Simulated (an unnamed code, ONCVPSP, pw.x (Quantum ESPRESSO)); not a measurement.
Zr (Z = 40): does the ONCV potential hold in the solid?

```json
{"Element": "Zr (Z = 40)", "Generator": "ONCVPSP 4.0.1.1 (patched build)", "Type": "optimised norm-conserving Vanderbilt (ONCV)", "Functional": "PBE", "Relativity": "scalar-relativistic", "Frozen core": "[Ar] 3d10", "Valence charge": "12", "Reference configuration": "4s2 4p6 4d2 5s2", "Partial waves": "4s+5s: rc 2.00 bohr, ncon 4, nbas 7, qcut 5.7 1/bohr, 2 projectors; 4p: rc 1.65 bohr, ncon 5, nbas 8, qcut 7.2 1/bohr, 2 projectors, debl 0.9 Ha; 4d: rc 2.65 bohr, ncon 4, nbas 9, qcut 6.9 1/bohr, 2 projectors, debl 0.8 Ha", "Local potential": "polynomial inside 1.30 bohr (lpopt 5, dvloc0 2 Ha)", "Core correction": "none"}
```

In the p channel the program set the typed energies aside and used -1.193, 0.250 Ha.

Crystal test: fcc Zr in pw.x 7.5, no spin, 13³ k-points, Fermi–Dirac smearing 0.01 Ry, cutoffs 90/360 Ry. The reference is all-electron LAPW (unnamed code) with the same functional, mesh and smearing; V0 and B0 come from Birch–Murnaghan fits to the pressures at five volumes. Errors are pseudo minus all-electron; Δ is the rms difference of the E(V) curves that follow from these fits, minima aligned, over ±6 % about the mean V0. Mesh and smearing are coarse, so the numbers serve the comparison and aren't converged zero-temperature values; the lattice is a test structure that the element need not adopt.

All-electron: a0 = 4.534 Å (V0 = 23.31 Å³/atom), B0 = 89.0 GPa.

Task: How far does the potential miss the all-electron equation of state?

Result: mean pressure error (GPa): +0.02; a0 (Å): 4.535; a0 error (%): +0.01; B0 error (%): -0.0; Δ (meV/atom): 0.1.

```json
{"V (Å³/atom)": "22.068", "P all-electron (GPa)": "5.32", "P pseudo (GPa)": "5.34"}
{"V (Å³/atom)": "22.648", "P all-electron (GPa)": "2.68", "P pseudo (GPa)": "2.70"}
{"V (Å³/atom)": "23.229", "P all-electron (GPa)": "0.31", "P pseudo (GPa)": "0.33"}
{"V (Å³/atom)": "23.810", "P all-electron (GPa)": "-1.83", "P pseudo (GPa)": "-1.81"}
{"V (Å³/atom)": "24.390", "P all-electron (GPa)": "-3.75", "P pseudo (GPa)": "-3.73"}
```

Task: At the middle volume, how do free energy and pressure move when the wave cutoff is lowered (ecutrho kept at four times it)?

Result:

```json
{"cutoff (Ry)": "40", "shift of F (meV/atom)": "+319.8", "shift of P (GPa)": "-10.98"}
{"cutoff (Ry)": "54", "shift of F (meV/atom)": "+15.0", "shift of P (GPa)": "-0.59"}
{"cutoff (Ry)": "72", "shift of F (meV/atom)": "+6.4", "shift of P (GPa)": "-0.17"}
```

The run at the middle volume (84 k-points, 7 iterations) took about 27 s on one core of a shared host (Neoverse-V2, 32 threads, 247 GiB, load 16).
